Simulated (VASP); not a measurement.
LaSe: single point with PBEsol

The system is LaSe.

```
La Se
1.0
     0.00000    3.03448    3.03448
     3.03448    0.00000    3.03448
     3.03448    3.03448    0.00000
La Se
1 1
Cartesian
  3.0345 3.0345 3.0345
  0.0000 0.0000 0.0000
```

The cell was built by a generator and isn't the measured one.

The cell isn't the ideal one: mode 4 frozen in at +0.000 Å, equal normal strain along x, y and z +0.0083.

| Quantity | Value |
| --- | --- |
| Program | VASP 6.6.1 |
| Task | single point |
| Functional | PBEsol |
| Potentials or basis | VASP PAW PBE potentials, release 64 (La, Se) |
| Cutoff | 520 eV |
| k mesh | 14 × 14 × 14 |
| Occupations | gaussian, width 0.15 eV |
| Spin | no spin polarisation |
| Dipole correction | no |
| Further INCAR settings | ALGO = Normal; EDIFF = 1e-06; NBANDS = 16 |

```
Pressure               : -1.8 GPa
Band gap on the k mesh : none (metal or under the smearing width)
```

Levels at points of the mesh, in eV from the Fermi level:
| k point | band 5 | band 6 | band 7 | band 8 | band 9 | band 10 | band 11 | band 12 |
| --- | --- | --- | --- | --- | --- | --- | --- | --- |
| (0.00, 0.00, 0.00) | -14.10 | -2.90 | -2.90 | -2.90 | 0.10 | 0.10 | 0.10 | 1.00 |
| (0.50, 0.00, 0.00) | -12.79 | -5.61 | -4.44 | -4.44 | 1.01 | 1.42 | 1.42 | 1.72 |
| (0.50, 0.50, 0.00) | -13.94 | -3.71 | -3.10 | -3.10 | -1.79 | 1.56 | 1.57 | 1.68 |

Run time: 52 s on 1 thread of Intel(R) Xeon(R) 6975P-C (Granite Rapids), on a shared host, peak memory 0.25 GiB.

Caveat: the PAW data sets were made with another functional, which shifts forces and pressure a little. The run has no spin-orbit coupling, so splittings on La are missing.
